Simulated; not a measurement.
Ge₂Sb₂Se polymorphs, one row open

These are results of an electronic-structure code, DFT PBE, scalar-relativistic, plane waves, PAW, not measurements. All cells share a 420 eV cutoff and Γ-centred k meshes spaced at most about 0.3 Å⁻¹ (about 0.25 or finer for metals, 2π included). No spin polarisation.

All energies are static (0 K, no zero-point motion). Rows are sorted by volume; energies count from the lowest form computed. Coordination counts Ge or Sb atoms around Se (for each partner element, those within 1.25 times its shortest distance or 1.15 times the sum of covalent radii, where it is the nearest in units of that sum or under 1.3; the shortest distance is added where it exceeds 1.18 times the sum of covalent radii).

```csv
row,form,source,atoms,coordination,V (Å³/atom),gap on mesh (eV),ΔE (meV/atom)
1,Cmmm,invented,5,Se 8 from 2.9 Å,24.2,0,122
2,P-3m1,invented,5,Se 6 from 2.9 Å,24.8,0,0
3,I4/mmm,invented,5,Se 2,26.2,0,?
4,P4/mmm,invented,5,Se 2,28.7,0,66
5,P-6m2,invented,5,Se 3,28.8,0,199
6,P-3m1,invented,5,Se 2,30.4,0,74
```

The cell of row 3:

```
Ge Sb Se
1.0
    -2.73082    2.73082    4.39669
     2.73082   -2.73082    4.39669
     2.73082    2.73082   -4.39669
Ge Sb Se
2 2 1
Cartesian
  0.0000 2.7308 2.1983
  2.7308 0.0000 2.1983
  0.0000 0.0000 2.9277
  0.0000 0.0000 5.8656
  0.0000 0.0000 0.0000
```

Question: How far above the lowest form does the open row lie?

Answer: 138 meV/atom, which puts it above row 1 and below row 5. Counting Ge or Sb atoms around Se, row 3 has Se 2 and the lowest form (row 2) has Se 6 from 2.9 Å. Row 3 holds Sb–Sb pairs (shortest 2.94 Å); in the lowest form (row 2) the shortest Sb–Sb distance is 3.13 Å, near bonding range too.

An observed structure of this formula, if there is one, may be missing.

For metals, differences of a few meV/atom aren't resolved. No dispersion correction is applied, so the spacing and binding between layers, chains or molecules are poorly described (P-6m2), and this can change margins and order among such cells. Spin–orbit coupling, which can matter for Sb, is left out. The zero gap of P-3m1 at 24.8 Å³/atom may come from the functional, which often closes small gaps. Cells relaxed within their symmetry can be saddle points. Some structure types and database cells were kept out of the candidates from the start, so a known form may be missing.
